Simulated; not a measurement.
All numbers below come from DFT PBE, scalar-relativistic, plane waves, PAW. Settings: cutoff 420 eV, Γ-centred meshes spaced at most about 0.3 Å⁻¹, and about 0.25 Å⁻¹ or finer for metals (2π included), Gaussian smearing. No spin polarisation.

These are static total energies at zero pressure.

**Question.** Which of these relaxed structures of LiSb2 is the lowest in energy?
A. Space group I4/mmm (No. 139), tetragonal, a = 4.096 Å, c = 9.696 Å. Li has 2 Sb at 2.93 Å and 8 Sb at 3.47 Å; Sb is surrounded by 1 Li at 2.93 Å and 4 Sb at 3.07 Å.
B. Space group P6/mmm (No. 191), hexagonal, a = 5.341 Å, c = 3.163 Å. Around Li lie 2 Li at 3.16 Å and 12 Sb at 3.47 Å; Sb has 5 Sb at 3.08–3.16 Å and 6 Li at 3.47 Å.
C. Space group P6/mmm (No. 191), hexagonal, a = 5.460 Å, c = 3.088 Å. Around Li lie 2 Li at 3.09 Å and 6 Sb at 3.15 Å; Sb is surrounded by 5 Sb at 3.09–3.15 Å and 3 Li at 3.15 Å.

**Answer.** A. The next of these, B, lies 16 meV/atom higher. Forms: A MoSi2 (C11b) type, I4/mmm; B P6/mmm; C P6/mmm. Counting Sb atoms around Li (those within 1.25 times the shortest such distance or 1.15 times the sum of covalent radii; a plus sign parts nearer from farther groups; the shortest distance is added where it is long for a bond): A has Li 2+8; B has Li 12 from 3.5 Å; C has Li 6 from 3.2 Å. All come from invented guesses. The lowest form computed isn't among them: it has space group I4/mcm (No. 140), 23.2 Å³/atom and lies 5 meV/atom below the best shown.

For metals, differences of a few meV/atom aren't resolved. Spin–orbit coupling, which can matter for Sb, is left out. Cells relaxed within their symmetry can be saddle points. Some candidate types were left out of the draw beforehand, so a known form may be missing.
